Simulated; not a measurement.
# HfRu: the cost of one run

Method: DFT PBE, with the methods named in each step.

**1. The structure to begin with**

It takes space group Pm-3m (No. 221, cubic). The conventional cell has a = 3.248 Å, b = 3.248 Å, c = 3.248 Å, α = 90.00°, β = 90.00°, γ = 90.00°. Hf (site symmetry m-3m) is surrounded by 8 Ru at 2.81 Å. Around Ru (site symmetry m-3m) lie 8 Hf at 2.81 Å.

Structure file:

```xyz
2
Lattice="3.2477 0.0000 0.0000 0.0000 3.2477 0.0000 0.0000 0.0000 3.2477" Properties=species:S:1:pos:R:3 pbc="T T T"
Hf    0.0000    0.0000    0.0000
Ru    1.6238    1.6238    1.6238
```

Atoms are numbered in the order of the input: Hf1, Ru2.

**2. The relaxed cell, LAPW**

input.yaml reads:

```yaml
crystal:
  lattice:
    - [3.2476958701, 0.0, 0.0]
    - [0.0, 3.2476958701, 0.0]
    - [0.0, 0.0, 3.2476958701]
  atoms:
    - { symbol: Hf, position: [0.0, 0.0, 0.0] }
    - { symbol: Ru, position: [0.5, 0.5, 0.5] }
kpoints:
  mp_grid: { grid: [13, 13, 13] }
  band_path:
    path:
      - [0.0, 0.0, 0.0]
      - [0.0, 0.5, 0.0]
      - [0.5, 0.5, 0.0]
      - [0.0, 0.0, 0.0]
      - [0.5, 0.5, 0.5]
      - [0.0, 0.5, 0.0]
      - [0.5, 0.5, 0.5]
      - [0.5, 0.5, 0.0]
    npoints: 14
scf:
  occupations: { method: fermi_dirac, width: 0.05 }
hamiltonian:
  xc: pbe
  pseudopotentials: { kind: all_electron, lapw: { basis_error: 0.0005 } }
output:
  forces: true
  stress: true
  eigenvalues: true
  populations: true
```

Run with:

```console
$ dft run input.yaml --threads 2 --pin off --max-ram 5120MiB --backend cpu --events-out ev --progress --plain --runs-dir out
```

Q: Estimate wall time and peak memory on 2 threads of Intel Xeon 6975P-C (Granite Rapids), shared host.

About 15 s, with a peak of 0.62 GiB.
